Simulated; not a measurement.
Polymorphs of Si2Sb3

The calculation used DFT PBE, scalar-relativistic, plane waves, PAW. Settings: cutoff 420 eV, Γ-centred meshes spaced at most about 0.3 Å⁻¹, and about 0.25 Å⁻¹ or finer for metals (2π included), Gaussian smearing. No spin polarisation.

Formation energies are uncorrected and refer to the elements' standard structures at the same level.

These are static total energies at zero pressure. Only the structures computed here compete, so a lower one can exist. Spin–orbit coupling, which can matter for Sb, is left out.

Invented guesses were relaxed alike, and ends that match in structure were merged. ΔE counts from the first row. Coordination counts Sb atoms around Si (those within 1.25 times the shortest such distance or 1.15 times the sum of covalent radii). The ends were matched against large subsets of the Crystallography Open Database and the Materials Project, so a missing match doesn't prove that a structure is unreported.

```tsv
#	reached from	type and space group	atoms	Å³/atom	coordination	ΔE (meV/atom)	gap on mesh (eV)	in databases
1	tetradymite type (R-3m)	tetradymite, R-3m (No. 166)	5	24.0	Si 6	0	0.00	no match
2	5-, 6-connected net, elements by coordination	P2/m (No. 10)	5	24.5	Si 3	71	0.00	no match
3	A-type sesquioxide type (P-3m1)	P-3m1 (No. 164)	5	25.1	Si 8	175	0.00	no match
```

The lowest: Space group R-3m (No. 166), trigonal, a = 4.048 Å, c = 25.379 Å. Si is surrounded by 6 Sb at 2.75–2.87 Å; around Sb on a site of symmetry -3m lie 6 Si at 2.87 Å; around Sb on a site of symmetry 3m lie 3 Si at 2.75 Å and 3 Sb at 3.23 Å. Its energy over the elements is +0.24 eV/atom. The separate elements lie lower, so it is unstable against them. An observed structure of this formula, if there is one, may be missing.

```
Si Sb
1.0
     2.02418    1.16866    8.45969
    -2.02418    1.16866    8.45969
     0.00000   -2.33732    8.45969
Si Sb
2 3
Direct
  0.39919 0.39919 0.39919
  0.60081 0.60081 0.60081
  0.00000 0.00000 0.00000
  0.21046 0.21046 0.21046
  0.78954 0.78954 0.78954
```

The second: Space group P2/m (No. 10), monoclinic, a = 6.378 Å, b = 2.953 Å, c = 6.494 Å, β = 90.9°. Si is surrounded by 1 Si at 2.49 Å, 3 Sb at 2.79–2.88 Å and 2 Si at 2.95 Å; Sb on a site of symmetry m is surrounded by 2 Si at 2.79–2.88 Å and 4 Sb at 2.95–3.20 Å; Sb on a site of symmetry 2/m is surrounded by 2 Si at 2.85 Å and 4 Sb at 2.95–3.09 Å. Counting Sb atoms around Si, the first has Si 6 and the second has Si 3. The second holds Si–Si pairs (shortest 2.49 Å) and Sb–Sb chains (shortest 2.95 Å); in the first the shortest Si–Si distance is 4.05 Å and the shortest Sb–Sb distance is 3.23 Å, near bonding range too. Shaken at random and relaxed again, row 2 came back. Cells without such a test can be saddle points.

```xyz
5
Lattice="6.3782 0.0000 0.0000 0.0000 2.9526 0.0000 -0.1053 0.0000 6.4935" Properties=species:S:1:pos:R:3 pbc="T T T"
Si    2.0417    0.0000    3.8396
Si    4.2312    0.0000    2.6539
Sb    5.7749    0.0000    4.9726
Sb    3.1891    0.0000    0.0000
Sb    0.4980    0.0000    1.5209
```

Some structure types and database cells were kept out of the candidates from the start, so a known form may be missing.
